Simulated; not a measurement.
## What DFT gives for YInAu$_{2}$

```
In Au Y
1.0
     4.99038    0.00000    0.00000
     2.49116    4.41061    0.00000
     0.00000    0.00000   13.90024
In Au Y
1 2 1
Direct
  0.59129 0.69646 0.11779
  0.28759 0.27954 0.05069
  0.01063 0.90285 0.16214
  0.38302 0.29572 0.25234
```

The numbers come from plane-wave PAW DFT: r2SCAN, no spin polarisation, 500 eV, 4×4×1 (shifted by 0, 0.5, 0 steps) k points, fermi-dirac occupations (width 0.1 eV). Nothing was relaxed.

What do density and ELF say about some of the short contacts?

In–Au at 2.62 Å: least valence density 0.40 e/Å³ and ELF 0.26 there. Au–Y at 2.85 Å: least valence density 0.27 e/Å³ and ELF 0.17 there. Au–Au at 3.16 Å: least valence density 0.19 e/Å³ and ELF 0.17 there. These are pseudo-fields; inside the PAW spheres they differ from the all-electron ones.

Which atom feels the largest force, and which way?

The largest is on In1: 1.51 eV/Å, components (1.00, -1.09, -0.30). It makes 154° with the line to a nearest neighbour, Au3 at 2.62 Å, pointing away from it.

What happens at the Fermi level?

It is a metal on this mesh, though the bands barely overlap, with about 2.7 states/eV a cell as the mean within 0.25 eV of the Fermi level, mostly Y d (39 %) and In p (27 %).

How is the charge shared?

Bader charges in e: Y +1.54, In +0.32, Au -1.27 to -0.60. In the mean Y gives up most and Au takes most.

Origin: a slab in vacuum, so it need not be a known compound. Caveats: the exchange-correlation potential is rough where the density is thin; the k mesh is coarse if the cell is a metal; atoms or cell far from equilibrium; stress is the mean over slab and vacuum.

Cost: the run behind this (4 atoms in its input) took 86 s of wall time on 2 threads (processor not recorded). The command was `dft run input.yaml --threads 2 --pin off --max-ram 2560MiB --backend cpu --events-out ev --progress --plain --runs-dir out`. The program was a development build.
